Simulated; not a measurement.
System: ZnO (zinc blende type), 2 atoms in the cell.

The calculation used a development build, PBE, all-electron LAPW, point nucleus.

k-mesh 8×8×8 Γ-centred; Fermi–Dirac smearing of 0.1 eV; no spin polarisation.

```
Zn O
1.0
     0.00000    2.31000    2.31000
     2.31000    0.00000    2.31000
     2.31000    2.31000    0.00000
Zn O
1 1
Direct
  0.00000 0.00000 0.00000
  0.25000 0.25000 0.25000
```

(1) Is the cell under compression or tension, and by how much?

Answers

(1) The pressure is -0.24 GPa, so at these settings the cell is stretched and would shrink.

This cubic structure is a model: it isn't the usual form of the substance at ambient conditions, and such phases are metastable or hypothetical.
